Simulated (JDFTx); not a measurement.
Runs of JDFTx 1.7.0 (patched build) on CuO. Symmetry: Pm-3m, No. 221, cubic system. Conventional cell: a = 2.553 Å, b = 2.553 Å, c = 2.553 Å, α = 90.00°, β = 90.00°, γ = 90.00°. Cu (site symmetry m-3m) has 8 O at 2.21 Å as nearest neighbours. O (site symmetry m-3m) has 8 Cu at 2.21 Å as nearest neighbours. Measurements of this composition are mostly on another form, of space group No. 15.

```csv
task,level,potentials or basis,U,cell,k mesh,cutoff (eV),max SCF steps,SCF threshold on the energy,solver of the electrons,further solve for the empty bands,band ratio of the Davidson solver,mesh quality,gap on the mesh (eV),pressure (GPa),relaxed volume (Å³/atom)
relaxation of cell and atoms,PBE,SPMS-PBE-1.0 with smoothed tails,-,relaxed,6 × 6 × 6,1361,100,1e-09 Ha,scf,no,-,coarse,none,0.0,9.16
relaxation of cell and atoms,PBE,PseudoDojo-SR-PBE-0.5-standard with smoothed tails,-,relaxed,6 × 6 × 6,1252,100,1e-09 Ha,scf,no,-,coarse,none,0.0,9.12
single point,PBE,PseudoDojo-SR-PBE-0.5-standard with smoothed tails,-,as given,10 × 10 × 10,1252,100,1e-09 Ha,scf,yes,-,not flagged,none,(a),-
relaxation of cell and atoms,PBE,unnamed-code-NC-SR-PBE with smoothed tails,-,relaxed,6 × 6 × 6,1252,100,1e-09 Ha,scf,no,-,coarse,none,0.0,9.12
relaxation of cell and atoms,PBE,SG15-PBE-1.2 with smoothed tails,-,relaxed,6 × 6 × 6,1361,100,1e-09 Ha,scf,no,-,coarse,none,0.0,9.16
relaxation of cell and atoms,PBE,PseudoDojo-SR-PBE-0.5-stringent with smoothed tails,-,relaxed,6 × 6 × 6,1415,100,1e-09 Ha,scf,no,-,coarse,none,0.0,9.13
```

Alike in all rows: no spin polarisation; smearing fermi-dirac 0.05 eV.

**Question.** Estimate the missing entries.

**Answer.** (a) 20.5.

Caveats: some runs use coarse meshes; an odd number of electrons without spin polarisation forces a metal; a magnetic or distorted state may lie lower; the run has no spin polarisation; semilocal functionals often make such compounds metallic where correlation or magnetic order opens a gap, which also shifts bond lengths; the plane waves are those of the starting cell, so after so large a change of volume the result is rough (some runs).

A k mesh can miss the band edges.

A gap of «none» marks a metal or a gap under the smearing width.

Not every run made on this cell is shown here.

Wall time of the runs with 2 atoms in the input: PBE single point, 56 s; PBE cell relaxation (5 runs), 82 s to 1.8 min each. They ran on one thread of Arm Neoverse V1. Launch command: `jdftx -c 1 -i CuO.in -o CuO.out`. This isn't a like-for-like benchmark. The hosts were shared with other jobs, which can slow a run.
